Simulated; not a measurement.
## CuCl₂: from a first guess to the relaxed fluorite type

First guess:

```yaml
crystal:
  lattice:
    - [0.00000, 2.58695, 2.58695]
    - [2.58695, 0.00000, 2.58695]
    - [2.58695, 2.58695, 0.00000]
  atoms:
    - { symbol: Cu, position: [0.00000, 0.00000, 0.00000] }
    - { symbol: Cl, position: [0.25000, 0.25000, 0.25000] }
    - { symbol: Cl, position: [0.75000, 0.75000, 0.75000] }
```

The calculation used DFT, PBE, PAW with the program's default frozen-core files, scalar-relativistic.

Cell and atoms relax within the symmetry of the start on a 11×11×11 k mesh with 0.03 eV Fermi–Dirac smearing.

The start is built from a prototype, known or not as a phase of this compound; the cutoff is 420 eV.

What is the pressure of the first guess?

96.0 GPa.

What does it relax to?

a = 6.183 Å, b = 6.183 Å, c = 6.183 Å, α = 90.00°, β = 90.00°, γ = 90.00° (conventional cell), 19.69 Å³ per atom:
Space group Fm-3m (No. 225). a = 6.183 Å, b = 6.183 Å, c = 6.183 Å, α = 90.00°, β = 90.00°, γ = 90.00°
| atom | site | symmetry | x | y | z |
| --- | --- | --- | --- | --- | --- |
| Cu | 4a | m-3m | 0.0000 | 0.0000 | 0.0000 |
| Cl | 8c | -43m | 0.2500 | 0.7500 | 0.7500 |

How much energy does the relaxation release?

1478 meV/atom.

The run behind this (3 atoms in its input) took 24 s of wall time on one thread of Intel Xeon Platinum 8488C (Sapphire Rapids). Launch command: `dft run input.yaml --threads 1 --pin off --max-ram 3072MiB --backend cpu --events-out ev --progress --plain --runs-dir out`. The host was shared with other jobs. The program was a development build.
